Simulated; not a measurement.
# ThI3 (ReO3 type): equation of state

Aim: the bulk modulus of ThI3 (ReO3 type) from energies at several volumes around the relaxed one. The cell was built by placing the elements on the sites of a structure type; the runs don't test whether it is the stable form.

Program: an electronic-structure code. Level of theory: DFT PBEsol, scalar-relativistic, plane waves, PAW. These are calculated values, not measurements.

### Step 1. The system as given

It takes space group Pm-3m (No. 221, cubic). The conventional cell has a = 6.090 Å, b = 6.090 Å, c = 6.090 Å, α = 90.00°, β = 90.00°, γ = 90.00°. Around Th (site symmetry m-3m) lie 6 I at 3.05 Å. Around I (site symmetry 4/mmm) lie 2 Th at 3.05 Å.

Structure file:

```
Th I
1.0
     6.09048    0.00000    0.00000
     0.00000    6.09048    0.00000
     0.00000    0.00000    6.09048
Th I
1 3
Direct
  0.00000 0.00000 0.00000
  0.50000 0.00000 0.00000
  0.00000 0.00000 0.50000
  0.00000 0.50000 0.00000
```

An earlier run at PBEsol left this cell at 56.480 Å³/atom and -0.02 GPa (6×6×6 mesh).

Volume factors to run: 0.980, 1.020, 0.960, 1.040.

### Step 2. At 0.980 of the relaxed volume

Contents of input.yaml:

```yaml
crystal:
  lattice:
    - [6.0496014123, 0.0, 0.0]
    - [0.0, 6.0496014123, 0.0]
    - [0.0, 0.0, 6.0496014123]
  atoms:
    - { symbol: Th, position: [0.0, 0.0, 0.0] }
    - { symbol: I, position: [0.5, 0.0, 0.0] }
    - { symbol: I, position: [0.0, 0.0, 0.5] }
    - { symbol: I, position: [0.0, 0.5, 0.0] }
basis:
  ecutwfc: 420
  ecutrho_ratio: 4
kpoints:
  mp_grid: { grid: [6, 6, 6] }
hamiltonian:
  xc: pbesol
scf:
  occupations: { method: gaussian, width: 0.05 }
output:
  forces: true
  stress: true
  eigenvalues: true
```

Command:

```sh
dft run input.yaml --threads 4 --pin off --max-ram 4096MiB --backend cpu --events-out ev --progress --plain --runs-dir out
```

What it wrote, cut to the lines that bear on the results:

```text
Warning: RAYON_NUM_THREADS=4 ignored (pool sized by the plan → 4); use --threads N
[...]
Pseudopotentials: kind: paw
Pseudopotential: Th, paw, valence charge 12, recommended cutoff 420 eV (normal), Th.paw
Pseudopotential: I, paw, valence charge 17, recommended cutoff 420 eV (normal), I.paw
Functional definition: PBEsol
[...]
Crystal: 4 atoms, lattice volume = 221.401 Å³
Basis set: ecut = 420 eV, 4385 PW (Γ), exchange–correlation on 90×90×90 points (8 copies of the dense FFT grid, shifted against one another)
Bands: 38, of which v1, the nominal top of the filled ones, is band 32 counted from 1 (31 counted from 0)
Symmetry: 48 space group operations
Space group: Pm-3m (ITA 221), of the structure as read, at distance tolerance 6.0e-5 Å
k-points: 20 of 216
[...]
SCF iter   1: F=—  HF=-35356.649437 eV  |F-HF|=—  |Δ(HF+E_count)|=         —  Δρ=4.85e-3  dr2=6.71e-2  ethr=1.77e-3  ⟨swp⟩=6.6  Hψ=3188  notcnv=0
[...]
SCF iter   8: F=-35356.629521 eV  HF=-35356.629521 eV  |F-HF|=2.11e-10  |Δ(HF+E_count)|=   1.86e-9  Δρ=6.42e-7  dr2=9.25e-10  ethr=1.59e-10  ⟨swp⟩=10.5  Hψ=3236  notcnv=0
[...]
SCF converged after 8 iterations
Free energy (F): -35356.629521 eV
[...]
E sigma→0 (E₀):  -35356.626303 eV
Entropy (-TS):   -0.006436 eV (-1.609 meV/atom)
Fermi energy:    5.406513 eV
[...]
--- Forces (eV/Å), atoms counted from 1 ---
  atom   1  Th    -0.00000000     0.00000000    -0.00000000
  atom   2  I      0.00000000    -0.00000000    -0.00000000
  atom   3  I      0.00000000     0.00000000    -0.00000000
  atom   4  I      0.00000000    -0.00000000    -0.00000000
[...]
--- Stress (GPa, compression-positive) ---
        0.593355       0.000000       0.000000
       -0.000000       0.593355       0.000000
        0.000000       0.000000       0.593355
  P = ⅓ Tr σ = 0.5934 GPa (5.934 kbar)
--- Band table (eV; the first three rows and the last of 20) ---
[...]
```

Run time: 6 s. Hardware: 4 threads of Arm Neoverse N1, shared host; peak memory 0.68 GiB.

In short: volume 55.350 Å³/atom, pressure 0.59 GPa, a metal on this mesh.

### Step 3. Scaling the volume by 1.020

input.yaml, as its differences from that of step 2:

```diff
@@ -2,5 +2,5 @@
   lattice:
-    - [6.0496014123, 0.0, 0.0]
-    - [0.0, 6.0496014123, 0.0]
-    - [0.0, 0.0, 6.0496014123]
+    - [6.1308138066, 0.0, 0.0]
+    - [0.0, 6.1308138066, 0.0]
+    - [0.0, 0.0, 6.1308138066]
   atoms:
```

Command:

```sh
dft run input.yaml --threads 4 --pin off --max-ram 4096MiB --backend cpu --events-out ev --progress --plain --runs-dir out
```

What it wrote, cut to the lines that bear on the results:

```text
Warning: RAYON_NUM_THREADS=4 ignored (pool sized by the plan → 4); use --threads N
[...]
[... 4 set-up lines as earlier in the session ...]
[...]
Crystal: 4 atoms, lattice volume = 230.438 Å³
Basis set: ecut = 420 eV, 4457 PW (Γ), exchange–correlation on 90×90×90 points (8 copies of the dense FFT grid, shifted against one another)
Bands: 38, of which v1, the nominal top of the filled ones, is band 32 counted from 1 (31 counted from 0)
[... 1 set-up line as earlier in the session ...]
Space group: Pm-3m (ITA 221), of the structure as read, at distance tolerance 6.1e-5 Å
k-points: 20 of 216
[...]
SCF iter   1: F=—  HF=-35356.654022 eV  |F-HF|=—  |Δ(HF+E_count)|=         —  Δρ=5.36e-3  dr2=8.53e-2  ethr=1.77e-3  ⟨swp⟩=6.5  Hψ=3189  notcnv=0
[...]
SCF iter   8: F=-35356.629167 eV  HF=-35356.629167 eV  |F-HF|=2.11e-10  |Δ(HF+E_count)|=   7.57e-9  Δρ=8.87e-7  dr2=1.79e-9  ethr=1.59e-10  ⟨swp⟩=10.4  Hψ=3534  notcnv=0
[...]
SCF converged after 8 iterations
Free energy (F): -35356.629167 eV
[...]
E sigma→0 (E₀):  -35356.625796 eV
Entropy (-TS):   -0.006741 eV (-1.685 meV/atom)
Fermi energy:    5.030241 eV
[...]
--- Forces (eV/Å), atoms counted from 1 ---
  atom   1  Th     0.00000000     0.00000000     0.00000000
  atom   2  I     -0.00000000    -0.00000000    -0.00000000
  atom   3  I      0.00000000     0.00000000     0.00000000
  atom   4  I      0.00000000    -0.00000000    -0.00000000
[...]
--- Stress (GPa, compression-positive) ---
       -0.560872       0.000000       0.000000
        0.000000      -0.560872       0.000000
        0.000000       0.000000      -0.560872
  P = ⅓ Tr σ = -0.5609 GPa (-5.609 kbar)
--- Band table (eV; the first three rows and the last of 20) ---
[...]
```

Run time: 6.2 s. Hardware: 4 threads of Arm Neoverse N1, shared host; peak memory 0.69 GiB.

Read off: volume 57.610 Å³/atom, pressure -0.56 GPa, a metal on this mesh.

### Step 4. Volume × 0.960

input.yaml, as its differences from that of step 3:

```diff
@@ -2,5 +2,5 @@
   lattice:
-    - [6.1308138066, 0.0, 0.0]
-    - [0.0, 6.1308138066, 0.0]
-    - [0.0, 0.0, 6.1308138066]
+    - [6.0081644858, 0.0, 0.0]
+    - [0.0, 6.0081644858, 0.0]
+    - [0.0, 0.0, 6.0081644858]
   atoms:
```

Command:

```sh
dft run input.yaml --threads 4 --pin off --max-ram 4096MiB --backend cpu --events-out ev --progress --plain --runs-dir out
```

What it wrote, cut to the lines that bear on the results:

```text
Warning: RAYON_NUM_THREADS=4 ignored (pool sized by the plan → 4); use --threads N
[...]
[... 4 set-up lines as earlier in the session ...]
[...]
Crystal: 4 atoms, lattice volume = 216.883 Å³
Basis set: ecut = 420 eV, 4169 PW (Γ), exchange–correlation on 90×90×90 points (8 copies of the dense FFT grid, shifted against one another)
Bands: 38, of which v1, the nominal top of the filled ones, is band 32 counted from 1 (31 counted from 0)
[... 2 set-up lines as earlier in the session ...]
k-points: 20 of 216
[...]
SCF iter   1: F=—  HF=-35356.620745 eV  |F-HF|=—  |Δ(HF+E_count)|=         —  Δρ=4.59e-3  dr2=5.86e-2  ethr=1.77e-3  ⟨swp⟩=6.5  Hψ=3183  notcnv=0
[...]
SCF iter   7: F=-35356.603293 eV  HF=-35356.603293 eV  |F-HF|=5.42e-8  |Δ(HF+E_count)|=   2.68e-7  Δρ=4.80e-6  dr2=9.79e-8  ethr=1.59e-10  ⟨swp⟩=9.6  Hψ=3662  notcnv=0
[...]
SCF converged after 7 iterations
Free energy (F): -35356.603293 eV
[...]
E sigma→0 (E₀):  -35356.600157 eV
Entropy (-TS):   -0.006272 eV (-1.568 meV/atom)
Fermi energy:    5.604299 eV
[...]
--- Forces (eV/Å), atoms counted from 1 ---
  atom   1  Th    -0.00000000     0.00000000    -0.00000000
  atom   2  I     -0.00000000    -0.00000000     0.00000000
  atom   3  I      0.00000000    -0.00000000    -0.00000000
  atom   4  I      0.00000000     0.00000000    -0.00000000
[...]
--- Stress (GPa, compression-positive) ---
        1.280223       0.000000      -0.000000
       -0.000000       1.280223       0.000000
        0.000000       0.000000       1.280223
  P = ⅓ Tr σ = 1.2802 GPa (12.802 kbar)
--- Band table (eV; the first three rows and the last of 20) ---
[...]
```

Run time: 6 s. Hardware: 4 threads of Arm Neoverse N1, shared host; peak memory 0.68 GiB.

Result: volume 54.221 Å³/atom, pressure 1.28 GPa, no gap.

### Step 5. Volume × 1.040

input.yaml, as its differences from that of step 4:

```diff
@@ -2,5 +2,5 @@
   lattice:
-    - [6.0081644858, 0.0, 0.0]
-    - [0.0, 6.0081644858, 0.0]
-    - [0.0, 0.0, 6.0081644858]
+    - [6.1706254014, 0.0, 0.0]
+    - [0.0, 6.1706254014, 0.0]
+    - [0.0, 0.0, 6.1706254014]
   atoms:
@@ -23 +23,5 @@
   eigenvalues: true
+  write_density: true
+  write_potential: true
+  elf: true
+  volumetric_format: npy
```

Command:

```sh
dft run input.yaml --threads 4 --pin off --max-ram 4096MiB --backend cpu --events-out ev --progress --plain --runs-dir out
```

What it wrote, cut to the lines that bear on the results:

```text
Warning: RAYON_NUM_THREADS=4 ignored (pool sized by the plan → 4); use --threads N
[...]
[... 4 set-up lines as earlier in the session ...]
[...]
Crystal: 4 atoms, lattice volume = 234.957 Å³
Basis set: ecut = 420 eV, 4625 PW (Γ), exchange–correlation on 90×90×90 points (8 copies of the dense FFT grid, shifted against one another)
Bands: 38, of which v1, the nominal top of the filled ones, is band 32 counted from 1 (31 counted from 0)
[... 1 set-up line as earlier in the session ...]
Space group: Pm-3m (ITA 221), of the structure as read, at distance tolerance 6.2e-5 Å
k-points: 20 of 216
[...]
SCF iter   1: F=—  HF=-35356.633640 eV  |F-HF|=—  |Δ(HF+E_count)|=         —  Δρ=5.61e-3  dr2=9.51e-2  ethr=1.77e-3  ⟨swp⟩=6.6  Hψ=3182  notcnv=0
[...]
SCF iter   8: F=-35356.606419 eV  HF=-35356.606419 eV  |F-HF|=2.62e-10  |Δ(HF+E_count)|=   1.59e-9  Δρ=9.92e-7  dr2=2.30e-9  ethr=1.59e-10  ⟨swp⟩=15.4  Hψ=6099  notcnv=0
[...]
WARN: The output density's exchange-correlation potential varies sharply where the density is thin. Do not read a vacuum level from v_tot or v_xc, or from such a field of the output density. On a cell that repeats whose density bears no net charge and no dipole along the vacuum's axis use [...]
SCF converged after 8 iterations
Free energy (F): -35356.606419 eV
[...]
E sigma→0 (E₀):  -35356.602976 eV
Entropy (-TS):   -0.006887 eV (-1.722 meV/atom)
Fermi energy:    4.850951 eV
[...]
--- Forces (eV/Å), atoms counted from 1 ---
  atom   1  Th    -0.00000000     0.00000000     0.00000000
  atom   2  I      0.00000000    -0.00000000    -0.00000000
  atom   3  I      0.00000000     0.00000000    -0.00000000
  atom   4  I      0.00000000     0.00000000    -0.00000000
[...]
--- Stress (GPa, compression-positive) ---
       -1.043436       0.000000       0.000000
        0.000000      -1.043436       0.000000
        0.000000       0.000000      -1.043436
  P = ⅓ Tr σ = -1.0434 GPa (-10.434 kbar)
--- Band table (eV; the first three rows and the last of 20) ---
[...]
```

Run time: 8.2 s. Hardware: 4 threads of Arm Neoverse N1, shared host; peak memory 0.69 GiB.

Result: volume 58.739 Å³/atom, pressure -1.04 GPa, no gap.

Density in a lattice plane of the grid's cell (edges 6.17 and 6.17 Å, at 0.000 of the third edge), which holds Th and I.

Ten even steps from ' ' (0.00 e/Å³) to '@' (18.52 e/Å³):
```
                    ::++##++::                  
                      ......                    
                                                
                                                
                                                
                                                
                                                
::..                                          ..
##++::                                      ::++
@@##--                                      --##
##++::                                      ::++
::..                                          ..
                                                
                                                
                                                
                                                
                                                
                      ......                    
                    ::++##++::                  
                    --%%@@%%--                  
```
Columns run along the first of these edges and rows up along the second, over one cell in 24 and 20 even steps from the bottom left corner. Atoms in the plane (fractional): Th at (0.00, 0.00), I at (0.50, 0.00), I at (0.00, 0.50).

ELF in the same plane.

Ten even steps from '0' (0.00) to '9' (0.81):
```
137973378753235787337973
899952378876567887325999
887521268888888886212578
443211136899999863111234
333321113578887531112333
777763100135553100136777
778887410001110001478887
567898630000000003689876
125789852000000025898752
724789862000000026898742
125789852000000025898752
567898630000000003689876
778887410001110001478887
777763100135553100136777
333321113578887531112333
443211136899999863111234
887521268888888886212578
899952378876567887325999
137973378753235787337973
005973377642724677337950
```
Columns run along the first of these edges and rows up along the second, over one cell in 24 and 20 even steps from the bottom left corner. Atoms in the plane (fractional): Th at (0.00, 0.00), I at (0.50, 0.00), I at (0.00, 0.50).

Both are smooth fields of the valence electrons: close to the nuclei they are not physical.

Maxima of ELF outside the ion cores: 0.78 beside I, off the lines to its neighbours, 1.3 Å from I.

### Step 6. The fit

Energies have the smearing extrapolated to zero and count from the lowest point.

```tsv
volume (Å³/atom)	energy (meV/atom)	pressure (GPa)	gap (eV)
54.221	8.50	1.28	metal
55.350	1.97	0.59	metal
56.480	0.00	-0.02	metal
57.610	2.09	-0.56	metal
58.739	7.80	-1.04	metal
```

volume (Å³/atom), energy (meV/atom) and a bar:
```
    54.22        8.5 ##############################
    55.35        2.0 #######
    56.48        0.0 
    57.61        2.1 #######
    58.74        7.8 ############################
```

### Step 7. Outcome

| quantity | value |
| --- | --- |
| V0 | 56.440 Å³/atom |
| B0 | 29 GPa |
| B0′ | 4.9 |
| scatter of the fit | 0.000 meV/atom |

**Reading.** A third-order Birch–Murnaghan fit puts the minimum at 56.44 Å³/atom with a bulk modulus of 29 GPa, which is soft. One per cent of compression takes about 0.29 GPa. These are values at 0 K without zero-point motion. Spin–orbit coupling is left out, though the cell holds Th; in elements this heavy it can shift levels and gaps by tenths of an eV. Spin polarisation wasn't allowed in this run.
